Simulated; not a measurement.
Here is an unrelaxed guess for K2ScAlC6N6.

```cif
data_structure
_symmetry_space_group_name_H-M 'Fm-3m'
_symmetry_Int_Tables_number 225
_cell_length_a 10.3300
_cell_length_b 10.3300
_cell_length_c 10.3300
_cell_angle_alpha 90.000
_cell_angle_beta 90.000
_cell_angle_gamma 90.000
_cell_volume 1102.30
loop_
_atom_site_label
_atom_site_type_symbol
_atom_site_symmetry_multiplicity
_atom_site_Wyckoff_symbol
_atom_site_fract_x
_atom_site_fract_y
_atom_site_fract_z
_atom_site_occupancy
K1 K 8 c 0.25000 0.75000 0.75000 1
Sc1 Sc 4 b 0.50000 0.00000 0.00000 1
Al1 Al 4 a 0.00000 0.00000 0.00000 1
C1 C 24 e 0.18151 0.00000 0.00000 1
N1 N 24 e 0.29477 0.00000 0.00000 1
```

Level of theory: DFT PBE, scalar-relativistic, plane waves, PAW. Settings: cutoff 420 eV, Γ-centred mesh 4×4×4 on the computed 16-atom cell, Gaussian smearing of 0.10 eV; no spin polarisation.

The zero of energy is the elements' standard structures at the same level (N₂ as a molecule); no fitted shifts are applied.

Question: Estimate its pressure, forces and energy as it stands.

Answer: The pressure is 10.7 GPa (it wants to expand), the largest force is 1.21 eV/Å, and the energy is −0.06 eV/atom against the elements. The shortest distance is 1.17 Å.

Question: Is it a good guess?

Answer: A fair one: relaxing gains under 0.1 eV/atom (the start's value is from the coarse mesh, so the gain is rough) in 10 ionic steps and ends at −0.15 eV/atom on the finer mesh. The symmetry stays Fm-3m (No. 225). The volume per atom grows by 15.5 %, from 17.2 to 19.9 Å³. The shortest distance goes from 1.17 Å (C–N) to 1.18 Å (C–N). Conventional cell: a = 10.838 Å. K is surrounded by 12 N at 3.87 Å and 12 C at 3.89 Å; Sc is surrounded by 6 N at 2.19 Å; Al has 6 C at 2.05 Å; C has 1 N at 1.18 Å, 1 Al at 2.05 Å, 4 C at 2.90 Å, 1 Sc at 3.37 Å, 4 N at 3.83 Å, 4 K at 3.89 Å and 4 N at 4.02 Å; around N lie 1 C at 1.18 Å, 1 Sc at 2.19 Å, 4 N at 3.09 Å, 1 Al at 3.23 Å, 4 C at 3.83 Å, 4 K at 3.87 Å and 4 C at 4.02 Å.

The last run used a 6×6×6 mesh for its 16-atom cell and Gaussian smearing of 0.10 eV. The reference form of C is held partly by dispersion forces, which this level lacks. The relaxation can't lower the symmetry of the start, and the grade says only how near the guess is to its own end. A structure relaxed within its symmetry needn't be a true minimum.

Wall times with 16 atoms in the input, where recorded: PBE single point (3 runs), 8.1 to 38 s each; PBE cell relaxation (2 runs), 58 to 66 s each. They ran on one thread of Intel Xeon Platinum 8259CL (Skylake/Cascade Lake). Launch command: `dft run input.yaml --threads 1 --pin off --max-ram 2560MiB --backend cpu --events-out ev --progress --plain --runs-dir out`. This isn't a like-for-like benchmark. The hosts were shared, and the program was a development build.
